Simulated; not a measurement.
**FeF2, rutile type: two electronic states of one cell**

Aim: solve FeF2, rutile type (a known structure type filled with other elements, at an estimated volume) from each of its saved states, at one geometry and mesh, and see which is lowest and how they differ.

Computed, not measured: unnamed code, DFT, PBE, with U_eff = 1.83 eV on Fe d, plane waves, PAW.

### Step 1. Geometry

The structure is tetragonal, space group P4_2/mnm (No. 136). Conventional cell: a = 4.929 Å, b = 4.929 Å, c = 3.240 Å, α = 90.00°, β = 90.00°, γ = 90.00°. Around Fe (site symmetry mmm) lie 6 F at 2.12 Å. F (site symmetry m2m) is surrounded by 3 Fe at 2.12 Å.

Its coordinates follow in the input file.

The states: A, Fe1 down, Fe2 up (collinear spin); B, Fe1 up, Fe2 up (collinear spin). Each run reads its own saved solution as saved_state.

### Step 2. Run from state A

Input file input.yaml:

```yaml
crystal:
  lattice:
    - [4.9287723, 0.0, 0.0]
    - [0.0, 4.9287723, 0.0]
    - [0.0, 0.0, 3.23993674]
  atoms:
    - { symbol: Fe, position: [0.0, 0.0, 0.0], spin: 4.0 }
    - { symbol: Fe, position: [0.5, 0.5, 0.5], spin: 4.0 }
    - { symbol: F, position: [0.304, 0.304, 0.0] }
    - { symbol: F, position: [0.696, 0.696, 0.0] }
    - { symbol: F, position: [0.804, 0.196, 0.5] }
    - { symbol: F, position: [0.196, 0.804, 0.5] }
  symmetry: { detect: false, time_reversal: true }
kpoints:
  mp_grid: { grid: [4, 4, 6], shift: [0.5, 0.5, 0.5] }
  band_path:
    path:
      - [0.0, 0.0, 0.0]
      - [0.0, 0.5, 0.0]
      - [0.5, 0.5, 0.0]
      - [0.0, 0.0, 0.0]
      - [0.0, 0.0, 0.5]
      - [0.0, 0.5, 0.5]
      - [0.5, 0.5, 0.5]
      - [0.0, 0.0, 0.5]
    npoints: 7
magnetization:
  spin_polarized: true
scf:
  occupations: { method: gaussian, width: 0.0105 }
  lower_state_search: "off"
  max_iter: 200
hamiltonian:
  pseudopotentials: { kind: paw }
  xc: pbe
  hubbard:
    projectors: all-electron-ortho-atomic
    sites: [{ species: Fe, l: d, u_eff: 1.83 }]
basis:
  ecutwfc: 420
  fft_grid_basis: typed
output:
  forces: true
  stress: true
  eigenvalues: true
  bader: true
  populations: true
  elf: true
  write_potential: true
  volumetric_format: npy
  dos:
    e_range: [-12, 8]
    de: 0.05
    projected: { site_lists: { F: [F], Fe: [Fe] } }
checkpoint:
  read: saved_state
```

### Step 4. Run from state B

Changes to input.yaml since step 2:

```diff
@@ -12,16 +12,4 @@
     - { symbol: F, position: [0.196, 0.804, 0.5] }
-  symmetry: { detect: false, time_reversal: true }
 kpoints:
   mp_grid: { grid: [4, 4, 6], shift: [0.5, 0.5, 0.5] }
-  band_path:
-    path:
-      - [0.0, 0.0, 0.0]
-      - [0.0, 0.5, 0.0]
-      - [0.5, 0.5, 0.0]
-      - [0.0, 0.0, 0.0]
-      - [0.0, 0.0, 0.5]
-      - [0.0, 0.5, 0.5]
-      - [0.5, 0.5, 0.5]
-      - [0.0, 0.0, 0.5]
-    npoints: 7
 magnetization:
```

(Steps that only read results are left out.)

Before running it: what results should come out? Wanted: for each run, free energy; largest site moment; size of the net moment; gap; pressure; largest force.

As calculated:

```tsv
state	free energy (meV/atom)	largest site moment (μB)	size of the net moment (μB/cell)	gap (eV)	pressure (GPa)	largest force (eV/Å)	SCF cycles
A	0.0	3.46	0.00	1.90	-2.1	0.31	12
B	9.3	3.48	8.00	1.79	-1.7	0.29	10
```

What this shows: State A lies lowest, 9.3 meV per atom under state B. Gaps that take in a band path and gaps read on the mesh alone aren't sampled alike. Every run converged, so convergence alone does not show that a state is the lowest.

Keep in mind: gaps of Fe, Co and Ni magnets can come out low on these datasets.

Run times: of two timed runs behind this (inputs of 6 atoms), the shorter needed 38 s of wall time and the longer 80 s, on one thread (processor not recorded). The program was a development build.
